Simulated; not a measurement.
**VF3: reading a single point**

```
CELL_PARAMETERS angstrom
3.85992 0.00000 0.00000
0.00000 3.85992 0.00000
0.00000 0.00000 3.85992
ATOMIC_POSITIONS crystal
V 0.00000 0.00000 0.00000
F 0.50000 0.00000 0.00000
F 0.00000 0.50000 0.00000
F 0.00000 0.00000 0.50000
```

Method: PBE, with U_eff = 4.71 eV on V d (all-electron-ortho-atomic projectors), collinear spin; PAW, plane waves to 420 eV, 5×5×5 Γ-centred mesh, fermi-dirac occupations (width 0.1 eV), atoms fixed.

Magnetic state (reached from a saved solution, and it need not be the lowest): V1 up.

(1) Which element gives electrons and which takes them?

(2) Describe some of the short contacts.

(3) What is the character of the valence top and the conduction bottom?

(4) Is there a gap, and of what kind?

(5) Give the spin moments.

(6) Is the cell too large or too small?

Origin: a known structure type with other elements, at an estimated volume, so it need not be a known compound.

Answers

(1) Bader charges in e: V +2.20, F -0.73. In the mean V gives up most and F takes most.

(2) V–F at 1.93 Å: least valence density 0.58 e/Å³ and ELF 0.09 there. These are pseudo-fields; inside the PAW spheres they differ from the all-electron ones.

(3) Within 0.7 eV of the edges, the states project mainly on V d (58 %) and F p (40 %) below the gap and on V d (92 %) above it.

(4) The gap is 2.17 eV, indirect or between spins (the least direct gap found is 3.36 eV). A semilocal functional usually gives too small a gap.

(5) V1 +1.85 μB of spin moment in Bader basins; net size 2.00 μB a cell.

(6) The pressure is 6.9 GPa (compression positive), so with the atoms held at these fractions the cell would first expand.

Time and hardware: the run behind this (4 atoms in its input) took 43 s of wall time on one thread (processor not recorded). The program was a development build.
